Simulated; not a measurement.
# Rb2S: response at fixed volumes, part 2 of 2

The task, for Rb2S: compute its response at set volumes.

DFT PBEsol, scalar-relativistic, plane waves, PAW. This is a trial structure built by rule; it need not be a known or stable form of this composition.

## Step 4: Phonons at Γ at 0.932 V0

The input, input.yaml:

```yaml
crystal:
  lattice:
    - [0.0, 3.7509, 3.7509]
    - [3.7509, 0.0, 3.7509]
    - [3.7509, 3.7509, 0.0]
  atoms:
    - { symbol: S, position: [0.0, 0.0, 0.0] }
    - { symbol: Rb, position: [0.25, 0.25, 0.25] }
    - { symbol: Rb, position: [0.75, 0.75, 0.75] }
basis:
  ecutwfc: 420
kpoints:
  mp_grid: { grid: [6, 6, 6] }
hamiltonian:
  xc: pbesol
scf:
  occupations: { method: fixed }
output:
  eigenvalues: true
phonons:
  method: dfpt
  dielectric: true
  rigid_motions: translations
  eigenvectors: true
```

Run with:

```
$ dft run input.yaml --threads 1 --pin off --max-ram 1228MiB --backend cpu --events-out ev --progress --plain --runs-dir out
```

The log of the run:

```text
Warning: RAYON_NUM_THREADS=1 ignored (pool sized by the plan → 1); use --threads N
Engine: dft, x86_64-unknown-linux-gnu
Pseudopotentials: kind: paw
Pseudopotential: S, paw, valence charge 6, recommended cutoff 420 eV (normal), S.paw
Pseudopotential: Rb, paw, valence charge 9, recommended cutoff 420 eV (normal), Rb.paw
Functional definition: PBEsol
  exchange = pbesol_x
  correlation = pbesol_c
Crystal: 3 atoms, lattice volume = 105.545 Å³
Basis set: ecut = 420 eV, 2085 PW (Γ), exchange–correlation on 72×72×72 points (8 copies of the dense FFT grid, shifted against one another)
Bands: 16, of which v1, the nominal top of the filled ones, is band 12 counted from 1 (11 counted from 0)
Symmetry: 48 space group operations
k-points: 46 of 216 (irreducible under 4 space group operations, time reversal used)
Non-local potential: S, projectors of the file, l = 0: 2, l = 1: 2, l = 2: 2
Non-local potential: Rb, projectors of the file, l = 0: 3, l = 1: 2, l = 2: 2
PAW form: soft (Blöchl's): semilocal exchange-correlation on the pseudo side does not see the compensation charge
PAW frozen core: S, regenerated for the run's functional, and the local potential with it (the file was generated under x = pbe(κ = 0.804, μ = 0.2195149727645171), c = pbe(β = 0.06672455060314922))
PAW frozen core: Rb, regenerated for the run's functional, and the local potential with it (the file was generated under x = pbe(κ = 0.804, μ = 0.2195149727645171), c = pbe(β = 0.06672455060314922))
PAW one-centre angular grid: S, 110 points (default); XC on 64 Gauss nodes
PAW one-centre angular grid: Rb, 110 points (default); XC on 64 Gauss nodes
Initial density: superposition of atomic densities (neutral atoms: chi_scale 0, normalization atom), corrected by the library's trained network
Initial wavefunctions: pseudopotential atomic-orbital guess
Functional: x = pbesol(κ = 0.804, μ = 0.12345679012345678), c = pbesol(β = 0.046)
SCF iter   1: F=—  HF=-7321.944497 eV  |F-HF|=—  |Δ(HF+E_count)|=         —  Δρ=2.59e-3  dr2=1.38e-2  ethr=1.77e-3  ⟨swp⟩=5.9  Hψ=3621  notcnv=0  defer=80
preconditioner: auto → none  [insulator: Δε(μ)=2.048 eV  Ē_g=12.110 eV  n_scr=14 (ndim 8)  ℏωp=16.2 eV  f_vac=0.107  ε∞_Penn≈2.8]
SCF iter   2: F=—  HF=-7321.942322 eV  |F-HF|=—  |Δ(HF+E_count)|=   2.18e-3  Δρ=1.22e-3  dr2=2.42e-3  ethr=5.74e-5  ⟨swp⟩=2.5  Hψ=1426  notcnv=0  defer=89
SCF iter   3: F=—  HF=-7321.941680 eV  |F-HF|=—  |Δ(HF+E_count)|=   6.42e-4  Δρ=4.53e-4  dr2=1.28e-4  ethr=1.01e-5  ⟨swp⟩=2.0  Hψ=1017  notcnv=0  defer=87
SCF iter   4: F=—  HF=-7321.941729 eV  |F-HF|=—  |Δ(HF+E_count)|=   4.95e-5  Δρ=7.37e-5  dr2=3.46e-6  ethr=5.32e-7  ⟨swp⟩=2.9  Hψ=1206  notcnv=0  defer=82
SCF iter   5: F=—  HF=-7321.941733 eV  |F-HF|=—  |Δ(HF+E_count)|=   4.21e-6  Δρ=5.97e-6  dr2=5.42e-8  ethr=1.44e-8  ⟨swp⟩=2.5  Hψ=1213  notcnv=0  defer=27
SCF iter   6: F=—  HF=-7321.941736 eV  |F-HF|=—  |Δ(HF+E_count)|=   2.51e-6  Δρ=1.98e-6  dr2=4.94e-9  ethr=2.26e-10  ⟨swp⟩=2.0  Hψ=1281  notcnv=0  defer=4
SCF iter   7: F=—  HF=-7321.941736 eV  |F-HF|=—  |Δ(HF+E_count)|=   9.03e-9  Δρ=2.76e-7  dr2=1.32e-10  ethr=2.06e-11  ⟨swp⟩=2.0  Hψ=1193  notcnv=0  defer=4
SCF iter   8: F=-7321.941736 eV  HF=-7321.941736 eV  |F-HF|=0.00e0  |Δ(HF+E_count)|=  7.00e-11  Δρ=6.50e-8  dr2=4.45e-12  ethr=1.00e-12  ⟨swp⟩=9.4  Hψ=5204  notcnv=0
SCF 1 converged in 8 iterations: F = -7321.941736 eV  dr2 = 4.45e-12
NSCF: frozen V_eff on 2 k-points
DFPT response loops at Γ: preconditioner auto → none (the input reference at scf.mixing.eps_inf says where Resta's filter doesn't serve); β = 0.50; Broyden in place of MSR1
── the response to a field inside a basis, on 6×6×6 k-points: an SCF that follows is theirs, and a resumed run solves both again ──
Bands: 13, of which v1, the nominal top of the filled ones, is band 12 counted from 1 (11 counted from 0)
k-points: 28 of 216 (irreducible under 12 space group operations)
Initial density: handed on by an earlier stage of this run
Initial wavefunctions: pseudopotential atomic-orbital guess (no wavefunctions were taken with the density)
Eigensolver: Dense (28 Hₖ)
SCF iter   1: F=—  HF=-7321.939199 eV  |F-HF|=—  |Δ(HF+E_count)|=         —  Δρ=5.52e-5  dr2=5.58e-7  ethr=1.00e-1
preconditioner: auto → none  [insulator: Δε(μ)=2.309 eV  Ē_g=10.661 eV  n_scr=14 (ndim 8)  ℏωp=16.2 eV  f_vac=0.106  ε∞_Penn≈3.3]
SCF iter   2: F=—  HF=-7321.939199 eV  |F-HF|=—  |Δ(HF+E_count)|=   6.50e-7  Δρ=2.72e-5  dr2=1.24e-7  ethr=2.32e-9
SCF iter   3: F=-7321.939200 eV  HF=-7321.939200 eV  |F-HF|=8.13e-9  |Δ(HF+E_count)|=   2.47e-7  Δρ=2.54e-6  dr2=1.12e-8  ethr=5.17e-10
SCF 1 converged in 3 iterations: F = -7321.939200 eV  dr2 = 1.12e-8
DFPT response loops at Γ: mixed as the last ones told, above
SCF converged after 8 iterations
Free energy (F): -7321.941736 eV
Harris-Foulkes:  -7321.941736 eV  (|F-HF|=0.00e0)
Internal energy: -7321.941736 eV  (E = F + TS)
E sigma→0 (E₀):  -7321.941736 eV
Fermi energy:    3.845569 eV
--- Per-component energies (eV) ---
  E_band       = -154.801916
  E_kinetic    = 494.794170
  E_local      = -1233.949361  (includes V_loc(G=0)·N_el)
  E_nonlocal   = 378.144403
  E_hartree    = 324.939103
  E_xc         = -356.588008
  E_vxc        = -362.533071  (∫ρ·V_xc dr)
  E_paw        = -5722.655436  (= ΣΔE_a)
  E_vpaw       = -81.136322  (= ΣTr[D̂ρ^β])
  E_aug_tail   = -0.000001  (compensation charges beyond the density's cutoff)
  E_ewald      = -1206.935897
  E_core_change = 0.309291  (= ΣΔE_core)
  E_smearing   = -0.000000  (= −TS)
  E_closure    = 0.000000  (closes the sum)
  Σ components = -7321.941736   (vs F -7321.941736, Δ=0.00e0)
--- Band table (eV; the first three rows and the last of 46) ---
  k-point 0: bands = ["-22.2008", "-22.0275", "-6.5256", "-6.5256", "-6.5256", "-6.0265", "-6.0265", "-6.0265", "-5.8983", "3.3131", "3.3131", "3.3131", "5.9776", "8.4421", "8.4421", "10.7914"]
  k-point 1: bands = ["-22.1886", "-22.0386", "-6.5579", "-6.4992", "-6.4992", "-6.3742", "-6.0673", "-6.0673", "-5.5096", "3.2274", "3.3830", "3.3830", "6.5562", "8.5876", "8.5876", "10.1464"]
  k-point 2: bands = ["-22.1558", "-22.0692", "-6.8291", "-6.4226", "-6.4226", "-6.3873", "-6.1726", "-6.1726", "-5.2152", "3.2286", "3.5294", "3.5294", "7.5616", "8.9744", "8.9744", "9.4860"]
  k-point 45: bands = ["-22.1111", "-22.1110", "-7.2051", "-6.6861", "-6.3419", "-6.3282", "-5.9643", "-5.9535", "-5.1302", "3.3791", "3.4452", "3.7639", "7.2854", "9.1332", "9.2964", "9.8013"]
--- Phonons (Γ-DFPT): 2 representative perturbations + reference, on 46 of 216 k-points (Σ response iterations 6) ---
  k mesh reduced under 4 symmetry operations, with k and −k counted as one. Each operation leaves every solved perturbation unchanged. A smaller set is not considered because the run solves the response to a homogeneous field
  ASR residual: 1.790e-4 → 0.000e0 eV/Å²; symmetrization residual: 3.875e-6 eV/Å²
  ASR residual per site (eV/Å²): 7.56e-6 1.79e-4 1.79e-4
  Γ frequencies (cm⁻¹): 0.00 0.00 0.00 90.05 90.05 90.05 166.47 166.47 166.47
  ε∞ (high-frequency dielectric tensor):
        3.313975     0.000000     0.000000
        0.000000     3.313975     0.000000
        0.000000     0.000000     3.313975
  ε⁰ (static dielectric tensor: ions relaxed, cell fixed):
        5.749342     0.000000    -0.000000
        0.000000     5.749342     0.000000
       -0.000000     0.000000     5.749342
  ε⁰ − ε∞ (ionic part):
        2.435367     0.000000    -0.000000
        0.000000     2.435367     0.000000
       -0.000000     0.000000     2.435367
  softest optical mode at Γ: 90.05 cm⁻¹; the repairs (sum rule, projections) moved no ω² at Γ by more than (0.93 cm⁻¹)²
  Born effective charges Z* (e; rows j = field, columns β = displacement):
    site 0:
        -1.97688    0.00000   -0.00000
         0.00000   -1.97688   -0.00000
        -0.00000    0.00000   -1.97688
    site 1:
         0.98844   -0.00000    0.00000
        -0.00000    0.98844    0.00000
         0.00000   -0.00000    0.98844
    site 2:
         0.98844   -0.00000    0.00000
         0.00000    0.98844   -0.00000
        -0.00000   -0.00000    0.98844
  Z* charge neutrality: 3.165e-3 e pre-enforcement
  solved inside a basis spanned on kpoints, on 6×6×6 k-points, its susceptibility summed on 10×10×10: ε∞ is read to err by 7.9e-3, Z* by 1.1e-2 e (field_mesh: kpoints solves on kpoints); Z* is corrected for what the basis lacks
  optical modes at Γ without the LO–TO term, one row a degenerate level:
      ω (cm⁻¹)  modes    IR ((D/Å)²/amu)
         90.05      3             0.0000
        166.47      3            10.0192
  optical modes at Γ + LO–TO along q̂ = [1.0000, 0.0000, 0.0000]:
      ω (cm⁻¹)  modes    IR ((D/Å)²/amu)
         90.05      3             0.0000
        166.47      2             6.6795
        219.27      1             3.3397
  optical modes at Γ + LO–TO along q̂ = [0.0000, 1.0000, 0.0000]:
      ω (cm⁻¹)  modes    IR ((D/Å)²/amu)
         90.05      3             0.0000
        166.47      2             6.6795
        219.27      1             3.3397
  optical modes at Γ + LO–TO along q̂ = [0.0000, 0.0000, 1.0000]:
      ω (cm⁻¹)  modes    IR ((D/Å)²/amu)
         90.05      3             0.0000
        166.47      2             6.6795
        219.27      1             3.3397
```

Run time: 30 s. Hardware: 1 thread of an x86-64 CPU, shared host; peak memory 0.65 GiB.

Optical levels at the zone centre, without the three acoustic modes and without the macroscopic field of LO modes (i: imaginary):

```tsv
cm⁻¹	modes	IR intensity ((D/Å)²/amu)
90	3	0.00
166	3	10.02
```

Displacements in the lowest optical mode (90 cm⁻¹), eigenvector over the root of the mass, scaled so that the longest move is 1. It is one member of a degenerate level, so its direction within the level is arbitrary.

```tsv
atom	x	y	z
S1	0.00	0.00	0.00
Rb2	1.00	0.05	-0.02
Rb3	-1.00	-0.05	0.02
```

Displacements in the highest mode (166 cm⁻¹), eigenvector over the root of the mass, scaled so that the longest move is 1. It is one member of a degenerate level, so its direction within the level is arbitrary.

```tsv
atom	x	y	z
S1	0.00	0.00	-1.00
Rb2	0.00	0.00	0.19
Rb3	0.00	0.00	0.19
```

Diagonal Born charges in e, distinct sites:

```tsv
atom	Z*xx	Z*yy	Z*zz	mean
S1	-1.98	-1.98	-1.98	-1.98
Rb2	0.99	0.99	0.99	0.99
```

Each polar mode adds Δε = (4.92064×10⁷/V)·S/ν² along x (S its oscillator strength in e²/amu, ν in cm⁻¹, V = 105.54 Å³):

```tsv
ν (cm⁻¹)	S_xx	Δε
166.5	0.1448	2.44
```

The sum is 2.44; with ε∞,xx = 3.31 that makes 5.75, and the run's static tensor has 5.75.

For a wave vector along x the longitudinal modes lie at 219 cm⁻¹. The Lyddane–Sachs–Teller product Π(ν_LO/ν_TO)² = 1.73 matches ε0/ε∞ = 1.73.

## Step 5: Summary of results

The summary covers parts 1 to 2.

| quantity | value |
| --- | --- |
| pressure, gap at 0.932 V0 | 1.4 GPa, 2.13 eV |
| optical modes at Γ (without the LO field) at 0.932 V0 | 90 to 166 cm⁻¹ |
| ε∞, principal values at 0.932 V0 | 3.31 |
| ε0 with the ions free at 0.932 V0 | 5.7 |
| mean Born charges at 0.932 V0 | S -1.98, Rb +0.99 e |
| LO modes for q along x at 0.932 V0 | 219 cm⁻¹ |
| step 3, run with mixing.algorithm msr1, mixing.beta 0.05, mixing.ndim 8 (against step 2) | 0.0 meV/atom |

All optical modes at Γ at 0.932 V0 are real, so no distortion that keeps the cell lowers the energy to second order; that says nothing of other wave vectors. 

The gaps are Kohn-Sham values of a semilocal functional, not quasiparticle or optical gaps. Such gaps usually fall short of the measured ones.
